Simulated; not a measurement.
The calculation used DFT PBE, scalar-relativistic, plane waves, PAW. Cutoff 420 eV, Γ-centred meshes of about 0.25 Å⁻¹ or finer for metals and 0.3 Å⁻¹ for insulators (2π included), Gaussian smearing. No spin polarisation.

All energies are static (0 K, no zero-point motion).

Compare these two cells of TiMo4, each relaxed at this level.

A.

```xyz
5
Lattice="-3.5350 3.5350 1.5771 3.5350 -3.5350 1.5771 3.5350 3.5350 -1.5771" Properties=species:S:1:pos:R:3 pbc="T T T"
Ti    0.0000    0.0000    0.0000
Mo    0.7237    2.1424    1.5771
Mo    1.3926    4.2586    0.0000
Mo    2.8113    1.3926    0.0000
Mo    2.1424   -0.7237    1.5771
```

B.

```xyz
5
Lattice="-1.5780 1.5780 7.9289 1.5780 -1.5780 7.9289 1.5780 1.5780 -7.9289" Properties=species:S:1:pos:R:3 pbc="T T T"
Ti    0.0000    0.0000    0.0000
Mo    0.0000    0.0000    3.1412
Mo    0.0000    0.0000   12.7166
Mo    0.0000    0.0000    6.2941
Mo    0.0000    0.0000    9.5637
```

Question: Which would you expect to be lower, and how large is the difference?

Answer: A is lower, by 7 meV/atom. A has Ti and Mo ordered on bcc sites, space group I4/m (No. 87), 15.8 Å³/atom and no gap on its mesh; B has Ti and Mo ordered on bcc sites, space group I4/mmm (No. 139), 15.8 Å³/atom and no gap. In A, Ti has 8 Mo at 2.76 Å, 4 Mo at 3.14 Å and 2 Ti at 3.15 Å; around Mo lie 6 Mo at 2.72 Å, 2 Ti at 2.76 Å, 1 Ti at 3.14 Å and 5 Mo at 3.14–3.20 Å. In B, Ti has 8 Mo at 2.77 Å, 2 Mo at 3.14 Å and 4 Ti at 3.16 Å; Mo on its first site has 8 Mo at 2.69–2.77 Å, 1 Ti at 3.14 Å and 5 Mo at 3.15–3.16 Å; around Mo on its second site lie 4 Mo at 2.69 Å, 4 Ti at 2.77 Å and 6 Mo at 3.15–3.27 Å. Both come from trial cells of a structure search, whose lowest cell (R-3m, 15.8 Å³/atom) lies 14 meV/atom below the lower of the two.

The k mesh leaves some 4 meV/atom of noise in the energy of each metallic cell. Trial moments fell under 0.15 μB along the way in I4/m and I4/mmm; another start might hold them. Cells relaxed within their symmetry can be saddle points. Some types were kept out of the candidates beforehand, so the set may lack a known form.

Wall time of the runs with 5 atoms in the input, where recorded: PBE single point (2 runs), 26 to 42 s each; PBE cell relaxation (3 runs), 1.8 to 3.6 min each. They ran on one thread of Arm Neoverse V2. Launch command: `dft run input.yaml --threads 1 --pin off --max-ram 2560MiB --backend cpu --events-out ev --progress --plain --runs-dir out`. The times give a sense of scale, and aren't a controlled comparison. The hosts were shared, and the program was a development build.
